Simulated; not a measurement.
An input:

```yaml
crystal:
  lattice:
    - [-2.5289067036, 2.5323235407, 1.3907370974]
    - [2.5323235407, -2.5289067036, 1.3907370974]
    - [2.5432521454, 2.5432521454, -1.3844791541]
  atoms:
    - { symbol: Ge, position: [0.9998962798, 0.0001037202, 1.0] }
    - { symbol: Ge, position: [0.7501037202, 0.2498962798, 0.5] }
hamiltonian:
  xc: lda
  pseudopotentials:
    kind: paw
    paw:
      Ge: "pseudopotentials/Ge.paw"
basis:
  ecutwfc: 420
  fft_grid_basis: typed
kpoints:
  mp_grid: { grid: [14, 14, 10], shift: [0, 0, 0] }
magnetization:
  spin_polarized: false
scf:
  occupations: { method: fermi_dirac, width: 0.1 }
  lower_state_search: "off"
output:
  stress: true
```

Terminal output

```
Warning: the record states the generating functional pbe (its physics header spells it `PBE`), which answers neither for hamiltonian.xc's functional nor for the lda family's — results may be inconsistent (PPs are generated against a specific XC)
Engine: dft, aarch64-unknown-linux-gnu
Pseudopotentials: kind: paw
Pseudopotential: Ge, paw, valence charge 14, recommended cutoff 420 eV (normal) 
Functional definition: SPW92
  exchange = slater_x
  correlation = pw_c
Crystal: 2 atoms, lattice volume = 35.827 Å³
Basis set: ecut = 420 eV, 723 PW (Γ)
Bands: 18, of which v1, the nominal top of the filled ones, is band 14 counted from 1 (13 counted from 0)
Symmetry: 4 space group operations
Space group: C2/c (ITA 15), of the structure as read, at distance tolerance 3.3e-5 Å
k-points: 534 of 1960
Non-local potential: Ge, projectors of the file, l = 0: 2, l = 1: 2, l = 2: 3, l = 3: 1
PAW form: soft (Blöchl's): semilocal exchange-correlation on the pseudo side does not see the compensation charge
PAW frozen core: Ge, regenerated for the run's functional, and the local potential with it (the file was generated under x = pbe(κ = 0.804, μ = 0.2195149727645171), c = pbe(β = 0.06672455060314922))
PAW one-centre angular grid: Ge, 590 points (default); XC on 64 Gauss nodes
Initial density: superposition of atomic densities (neutral atoms: chi_scale 0, normalization atom), corrected by the library's trained network
Initial wavefunctions: pseudopotential atomic-orbital guess
Functional: x = slater, c = lda
SCF iter   1: F=—  HF=-8431.090313 eV  |F-HF|=—  |Δ(HF+E_count)|=         —  Δρ=5.55e-3  dr2=4.70e-3  ethr=1.77e-3  ⟨swp⟩=5.1  Hψ=39382  notcnv=0
SCF iter   2: F=—  HF=-8431.088043 eV  |F-HF|=—  |Δ(HF+E_count)|=   2.27e-3  Δρ=3.00e-3  dr2=2.02e-3  ethr=1.68e-5  ⟨swp⟩=2.8  Hψ=21111  notcnv=0
SCF iter   3: F=—  HF=-8431.087506 eV  |F-HF|=—  |Δ(HF+E_count)|=   5.37e-4  Δρ=1.09e-3  dr2=3.08e-4  ethr=7.20e-6  ⟨swp⟩=1.0  Hψ=9613  notcnv=0
SCF iter   4: F=—  HF=-8431.087371 eV  |F-HF|=—  |Δ(HF+E_count)|=   1.35e-4  Δρ=2.34e-4  dr2=1.28e-5  ethr=1.10e-6  ⟨swp⟩=2.9  Hψ=17455  notcnv=0
SCF iter   5: F=—  HF=-8431.087366 eV  |F-HF|=—  |Δ(HF+E_count)|=   5.57e-6  Δρ=4.18e-5  dr2=3.57e-7  ethr=4.56e-8  ⟨swp⟩=2.0  Hψ=17090  notcnv=0
SCF iter   6: F=-8431.087366 eV  HF=-8431.087366 eV  |F-HF|=3.90e-8  |Δ(HF+E_count)|=   1.11e-8  Δρ=1.14e-5  dr2=2.93e-8  ethr=3.57e-10  ⟨swp⟩=4.0  Hψ=33647  notcnv=0
SCF 1 converged in 6 iterations: F = -8431.087366 eV  dr2 = 2.93e-8
SCF converged after 6 iterations
Free energy (F): -8431.087366 eV
Harris-Foulkes:  -8431.087366 eV  (|F-HF|=3.90e-8)
Internal energy: -8431.061499 eV  (E = F + TS)
E sigma→0 (E₀):  -8431.074433 eV
Entropy (-TS):   -0.025867 eV (-12.933 meV/atom)
Fermi energy:    11.346380 eV
--- Per-component energies (eV) ---
  E_band       = -219.421061
  E_kinetic    = 224.229336
  E_local      = -4245.653531  (includes V_loc(G=0)·N_el)
  E_nonlocal   = 839.323273
  E_hartree    = 1860.331237
  E_xc         = -151.621303
  E_vxc        = -131.706118  (∫ρ·V_xc dr)
  E_paw        = -3878.446652  (= ΣΔE_a)
  E_vpaw       = -626.270124  (= ΣTr[D̂ρ^β])
  E_aug_tail   = 0.000629  (compensation charges beyond the density's cutoff)
  E_ewald      = -3083.041141
  E_core_change = 3.816652  (= ΣΔE_core)
  E_smearing   = -0.025867  (= −TS)
  E_closure    = -0.000000  (closes the sum)
  Σ components = -8431.087366   (vs F -8431.087366, Δ=0.00e0)
--- Stress (GPa, compression-positive) ---
       -0.248149      -0.410888      -0.011268
       -0.410888      -0.248149      -0.011268
       -0.011268      -0.011268       0.515139
  P = ⅓ Tr σ = 0.0063 GPa (0.063 kbar)
```

Time and hardware: the run behind this (2 atoms in its input) took 8.1 s on 2 threads (processor not recorded). The program was a development build.
